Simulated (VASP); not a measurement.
# Al: equation of state

Al, Fm-3m (no. 225), 1 atom in the cell. PBEsol; PAW potentials Al (PBE set).

What the run is for: equation of state; Volumes (times the given one): 0.91, 0.94, 0.97, 1, 1.03, 1.06, 1.09.

## Input

INCAR:
```
SYSTEM = Al
GGA = PS
ISMEAR = 1
SIGMA = 0.05
LWAVE = .FALSE.
LCHARG = .FALSE.
ISIF = 2
NSW = 0
PREC = Accurate
LASPH = .TRUE.
LREAL = .FALSE.
ALGO = Normal
EDIFF = 1E-7
NELM = 120
GGA_COMPAT = .FALSE.
ENCUT = 620
```

KPOINTS:
```
Automatic mesh
0
Gamma
  18 18 18
  0 0 0
```

POSCAR.step1:
```
Al
1.0
    0.0000000000      1.9621415542      1.9621415542
    1.9621415542      0.0000000000      1.9621415542
    1.9621415542      1.9621415542      0.0000000000
Al
1
Direct
    0.0000000000      0.0000000000      0.0000000000
```

POSCAR.step2:
```
Al
1.0
    0.0000000000      1.9834708509      1.9834708509
    1.9834708509      0.0000000000      1.9834708509
    1.9834708509      1.9834708509      0.0000000000
Al
1
Direct
    0.0000000000      0.0000000000      0.0000000000
```

POSCAR.step3:
```
Al
1.0
    0.0000000000      2.0043510258      2.0043510258
    2.0043510258      0.0000000000      2.0043510258
    2.0043510258      2.0043510258      0.0000000000
Al
1
Direct
    0.0000000000      0.0000000000      0.0000000000
```

POSCAR.step4:
```
Al
1.0
    0.0000000000      2.0248050000      2.0248050000
    2.0248050000      0.0000000000      2.0248050000
    2.0248050000      2.0248050000      0.0000000000
Al
1
Direct
    0.0000000000      0.0000000000      0.0000000000
```

POSCAR.step5:
```
Al
1.0
    0.0000000000      2.0448538781      2.0448538781
    2.0448538781      0.0000000000      2.0448538781
    2.0448538781      2.0448538781      0.0000000000
Al
1
Direct
    0.0000000000      0.0000000000      0.0000000000
```

POSCAR.step6:
```
Al
1.0
    0.0000000000      2.0645171409      2.0645171409
    2.0645171409      0.0000000000      2.0645171409
    2.0645171409      2.0645171409      0.0000000000
Al
1
Direct
    0.0000000000      0.0000000000      0.0000000000
```

POSCAR.step7:
```
Al
1.0
    0.0000000000      2.0838128120      2.0838128120
    2.0838128120      0.0000000000      2.0838128120
    2.0838128120      2.0838128120      0.0000000000
Al
1
Direct
    0.0000000000      0.0000000000      0.0000000000
```

Commands (each step's output is kept before the next begins):
```
cat potpaw_PBE.64/Al/POTCAR > POTCAR
cp POSCAR.step1 POSCAR
mpirun -np 1 vasp_std > vasp.out
cp POSCAR.step2 POSCAR
mpirun -np 1 vasp_std > vasp.out
cp POSCAR.step3 POSCAR
mpirun -np 1 vasp_std > vasp.out
cp POSCAR.step4 POSCAR
mpirun -np 1 vasp_std > vasp.out
cp POSCAR.step5 POSCAR
mpirun -np 1 vasp_std > vasp.out
cp POSCAR.step6 POSCAR
mpirun -np 1 vasp_std > vasp.out
cp POSCAR.step7 POSCAR
mpirun -np 1 vasp_std > vasp.out
```

## Result

- Equilibrium volume (A^3/atom): 16.199
- Bulk modulus (GPa): 80.2
- Pressure derivative of the modulus: 4.1
- Volume at zero printed pressure (A^3/atom): 16.193

Energy over volume:

| Volume (A^3/atom) | Energy (eV/atom) | Pressure (GPa) |
|---|---|---|
| 15.1085 | -4.06822 | 6.54 |
| 15.6066 | -4.08332 | 3.24 |
| 16.1047 | -4.08877 | 0.38 |
| 16.6027 | -4.08642 | -1.81 |
| 17.1008 | -4.07760 | -3.87 |
| 17.5989 | -4.06274 | -5.64 |
| 18.0970 | -4.04284 | -7.11 |

VASP 6.6.1 took 94 s on 1 core (AMD EPYC 7R43 (Zen 3)), a shared host.
